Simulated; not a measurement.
Below is a relaxed structure of Al4Ni3Pt. The cell was found from a structure generator's guess, not taken from experiment.

These are results of DFT PBE, scalar-relativistic, plane waves, PAW, not measurements. Cutoff 420 eV, Γ-centred mesh, Gaussian smearing, no spin polarisation.

```yaml
crystal:
  lattice:
    - [5.87407, 0.00000, 0.00000]
    - [0.00000, 5.87407, 0.00000]
    - [0.00000, 0.00000, 2.96970]
  atoms:
    - { symbol: Al, position: [0.25989, 0.74011, 0.00000] }
    - { symbol: Al, position: [0.25989, 0.25989, 0.00000] }
    - { symbol: Al, position: [0.74011, 0.74011, 0.00000] }
    - { symbol: Al, position: [0.74011, 0.25989, 0.00000] }
    - { symbol: Ni, position: [0.50000, 0.00000, 0.50000] }
    - { symbol: Ni, position: [0.50000, 0.50000, 0.50000] }
    - { symbol: Ni, position: [0.00000, 0.50000, 0.50000] }
    - { symbol: Pt, position: [0.00000, 0.00000, 0.50000] }
```

Energies over the elements count from the elements' standard structures at the same level, with no fitted energy shifts.

Q: What space group does it have?

A: P4/mmm (No. 123). Conventional cell: a = 5.874 Å, c = 2.970 Å. Around Al lie 6 Ni at 2.49–2.55 Å, 2 Pt at 2.62 Å and 6 Al at 2.82–3.05 Å; Ni on a site of symmetry mmm is surrounded by 8 Al at 2.55 Å, 2 Pt at 2.94 Å and 4 Ni at 2.94–2.97 Å; Ni on a site of symmetry 4/mmm has 8 Al at 2.49 Å and 6 Ni at 2.94–2.97 Å; Pt has 8 Al at 2.62 Å, 4 Ni at 2.94 Å and 2 Pt at 2.97 Å.

Q: How far does it lie from the elements in energy?

A: −0.71 eV/atom. Whether it is stable depends on the other phases of the system, which aren't compared here.

Q: Is it a metal?

A: Yes, bands cross the Fermi level on the 6×6×14 mesh.

The last run used a 6×6×14 mesh (in the run's order of axes) for its 8-atom cell and Gaussian smearing of 0.10 eV. These runs have no spin–orbit coupling, which can matter for Pt. Trial moments died out on the coarse mesh, so the last step has no spin; another magnetic start might hold. A structure relaxed within its symmetry needn't be a true minimum.

Wall times with 8 atoms in the input, where recorded: PBE single point, 81 s; PBE cell relaxation (2 runs), 3 to 6.1 min each. They ran on one thread of AMD EPYC 7R43 (Zen 3). Launch command: `dft run input.yaml --threads 1 --pin off --max-ram 2560MiB --backend cpu --events-out ev --progress --plain --runs-dir out`. The times give a sense of scale, and aren't a controlled comparison. The hosts were shared with other jobs. The program was a development build.
